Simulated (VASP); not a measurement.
# VASP 6.6.1 run: CuCl

INCAR

```
SIGMA = 0.02
EDIFF = 1E-7
GGA = PE
NELM = 120
NSW = 40
ISMEAR = -1
IBRION = 2
EDIFFG = -5E-3
NBANDS = 16
ENCUT = 400
LWAVE = .FALSE.
PREC = Accurate
LREAL = .FALSE.
LCHARG = .FALSE.
LASPH = .TRUE.
ISIF = 3
```

KPOINTS

```
KPOINTS created by Atomic Simulation Environment
0
Monkhorst-Pack
8 8 8
0 0 0
```

POSCAR

```
Cu Cl
 1.0000000000000000
     0.0000000000000000    2.3824619999999999    2.3824619999999999
     2.3824619999999999    0.0000000000000000    2.3824619999999999
     2.3824619999999999    2.3824619999999999    0.0000000000000000
 Cu  Cl
   1   1
Cartesian
  0.0000000000000000  0.0000000000000000  0.0000000000000000
  2.3824619999999999  2.3824619999999999  2.3824619999999999
```

The recommended PBE PAW datasets give the neutral cell 18 valence electrons.

Command

```
mpirun -np 1 vasp_std
```

Task: Predict the outcome of this run.

Result: It converged. Results: relaxed cell vector lengths 3.635, 3.635, 3.635 Å; relaxed cell volume 33.96 Å³.

OSZICAR

```
N       E                     dE             d eps       ncg     rms          rms(c)
DAV:   1     0.921182824931E+02    0.92118E+02   -0.74617E+03  2080   0.128E+03
DAV:   2    -0.472215030372E+00   -0.92590E+02   -0.84235E+02  2192   0.249E+02
DAV:   3    -0.572630917634E+01   -0.52541E+01   -0.51938E+01  2480   0.616E+01
DAV:   4    -0.581200448979E+01   -0.85695E-01   -0.85646E-01  2352   0.747E+00
DAV:   5    -0.581448494827E+01   -0.24805E-02   -0.24804E-02  2680   0.135E+00    0.109E+01
DAV:   6    -0.566047564241E+01    0.15401E+00   -0.13123E+00  2400   0.314E+01    0.545E+00
DAV:   7    -0.559967440520E+01    0.60801E-01   -0.52224E-01  2024   0.191E+01    0.363E+00
DAV:   8    -0.559069099249E+01    0.89834E-02   -0.20011E-02  3144   0.383E+00    0.796E-01
DAV:   9    -0.559041553767E+01    0.27545E-03   -0.40978E-03  2856   0.117E+00    0.225E-01
DAV:  10    -0.559034142888E+01    0.74109E-04   -0.27390E-04  3000   0.287E-01    0.101E-01
...
DAV:   1    -0.598196816317E+01   -0.47485E-02   -0.75033E-02  1920   0.508E+00    0.550E-01
DAV:   2    -0.597841441400E+01    0.35537E-02   -0.30724E-02  1920   0.405E+00    0.164E-01
DAV:   3    -0.597742441218E+01    0.99000E-03   -0.45089E-03  1928   0.173E+00    0.926E-02
DAV:   4    -0.597731842121E+01    0.10599E-03   -0.37480E-04  3000   0.216E-01    0.454E-02
DAV:   5    -0.597729672665E+01    0.21695E-04   -0.27345E-05  2992   0.914E-02    0.130E-02
DAV:   6    -0.597729222782E+01    0.44988E-05   -0.59078E-06  2168   0.190E-02    0.480E-03
DAV:   7    -0.597729236875E+01   -0.14093E-06   -0.32779E-07  2608   0.452E-03    0.233E-03
DAV:   8    -0.597729253596E+01   -0.16721E-06   -0.49539E-08  1632   0.593E-03    0.264E-04
DAV:   9    -0.597729252529E+01    0.10665E-07   -0.30586E-08  1016   0.147E-03
   4 F= -.59772925E+01 E0= -.59772925E+01  d E =-.386941E+00
```

```
ionic step  ΔE (meV/atom)  volume (Å³)  largest force (eV/Å)  pressure (GPa)  electronic steps
         1            0.0        27.05                 0.000           22.67                14
         2         -189.2        35.25                 0.000           -1.88                11
         3         -193.4        33.81                 0.000            0.21                11
         4         -193.5        33.96                 0.000           -0.04                 9
```

The shifted mesh misses Γ, so a band edge there is missed. The volume moved far on the plane waves of the start cell, so a restart from CONTCAR is due.

On sound settings the PBE relaxation ends at 33.92 Å³.

The VASP run behind this (2 atoms in its input) took 45 s of wall time on one MPI rank of Intel Xeon Platinum 8488C. The host was shared with other jobs.
